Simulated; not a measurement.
Put Be4TeSe3 in P-4m2 (No. 115): Be on 2g and 2g; Te on 1a; Se on 2f and 1d. The guess for Be4TeSe3 was proposed by analogy with related compounds.

Method: DFT PBE, scalar-relativistic, plane waves, PAW. Cutoff 420 eV, Γ-centred mesh, Gaussian smearing, no spin polarisation.

Energies over the elements count from the elements' standard structures at the same level, with no fitted energy shifts.

Task: Predict the relaxed structure.

Result:

Space group P-4m2 (No. 115). a = 3.754 Å, b = 3.754 Å, c = 10.582 Å, α = 90.00°, β = 90.00°, γ = 90.00°
| atom | site | symmetry | x | y | z |
| --- | --- | --- | --- | --- | --- |
| Be | 2g | 2mm. | 0.5000 | 0.0000 | 0.3802 |
| Be | 2g | 2mm. | 0.0000 | 0.5000 | 0.1408 |
| Te | 1a | -4m2 | 0.0000 | 0.0000 | 0.0000 |
| Se | 2f | 2mm. | 0.5000 | 0.5000 | 0.2601 |
| Se | 1d | -4m2 | 0.0000 | 0.0000 | 0.5000 |

Be on its first site has 4 Se at 2.27 Å; Be on its second site has 2 Se at 2.26 Å and 2 Te at 2.40 Å; Te is surrounded by 4 Be at 2.40 Å; Se on a site of symmetry 2mm has 4 Be at 2.26–2.27 Å; 1 more site not described. Another local minimum with the same sites may exist.

Task: Where does its energy lie, and is it a metal?

Result: The energy over the elements is −0.660 eV/atom. The gap on the 8×8×4 mesh of the 8-atom cell is 2.16 eV. A negative formation energy is needed for stability but isn't enough: competing phases decide.

The last run used Gaussian smearing of 0.02 eV. Spin–orbit coupling, which can matter for Te, is left out. Kohn–Sham gaps at this level usually fall short of measured ones. The missing spin–orbit coupling can work the other way here. The reference forms of Se and Te are held partly by dispersion forces, which this level lacks. A later test with randomly moved atoms came back to the same energy, though modes that don't fit the test's cell weren't probed.

Of two of the runs behind this (PBE cell relaxation; inputs of 8 atoms), the shorter took 16 s of wall time and the longer 2.2 min, on one thread of Intel Xeon Platinum 8488C (Sapphire Rapids). Launch command: `dft run input.yaml --threads 1 --pin off --max-ram 2560MiB --backend cpu --events-out ev --progress --plain --runs-dir out`. The hosts were shared, and the program was a development build.
